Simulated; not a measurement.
# WP (zincblende): a single-point run

The task is a single-point run on WP (zincblende). The structure is shown as the input types it.

Method: DFT PBE, scalar-relativistic, plane waves, PAW.

### 1 The structure to begin with

Symmetry: F-43m, No. 216, cubic system. The conventional cell has a = 5.422 Å, b = 5.422 Å, c = 5.422 Å, α = 90.00°, β = 90.00°, γ = 90.00°. W (site symmetry -43m) has 4 P at 2.35 Å in its first shell of neighbours. Around P (site symmetry -43m) lie 4 W at 2.35 Å.

As a file:

```
W P
1.0
     0.00000    2.71105    2.71105
     2.71105    0.00000    2.71105
     2.71105    2.71105    0.00000
W P
1 1
Direct
  0.00000 0.00000 0.00000
  0.25000 0.25000 0.25000
```

### 2 The calculation

File input.yaml:

```yaml
crystal:
  lattice:
    - [0.0, 2.711054339, 2.711054339]
    - [2.711054339, 0.0, 2.711054339]
    - [2.711054339, 2.711054339, 0.0]
  atoms:
    - { symbol: W, position: [0.0, 0.0, 0.0] }
    - { symbol: P, position: [0.25, 0.25, 0.25] }
basis:
  ecutwfc: "80 eV"
  ecutrho_ratio: 4
kpoints:
  mp_grid: { grid: [12, 12, 12] }
hamiltonian:
  xc: pbe
scf:
  occupations: { method: gaussian, width: 0.05 }
  max_iter: 50
output:
  forces: true
  stress: true
```

Command:

```console
$ dft run input.yaml --threads 2 --pin off --max-ram 2662MiB --backend cpu --events-out ev --progress --plain --runs-dir out
```

Q: Will this input give a usable result? If not, why, and what should change?

The program finished normally, with warnings (cutoff below recommended). It gives a pressure of -34 GPa, which is large.

Look at the input: basis.ecutwfc is 80 eV. The basis cutoff is far too low: the plane waves can't represent the orbitals near the cores. The potentials' recommended cutoff is 420 eV.

The test: set basis.ecutwfc to 420.

Timing: of two timed runs behind this (inputs of 2 atoms), the shorter took 0.47 s of wall time and the longer 1.9 s, on 2 threads of Arm Neoverse V2. Among them: PBE single point, 1.9 s. The hosts were shared with other jobs. The program was a development build.
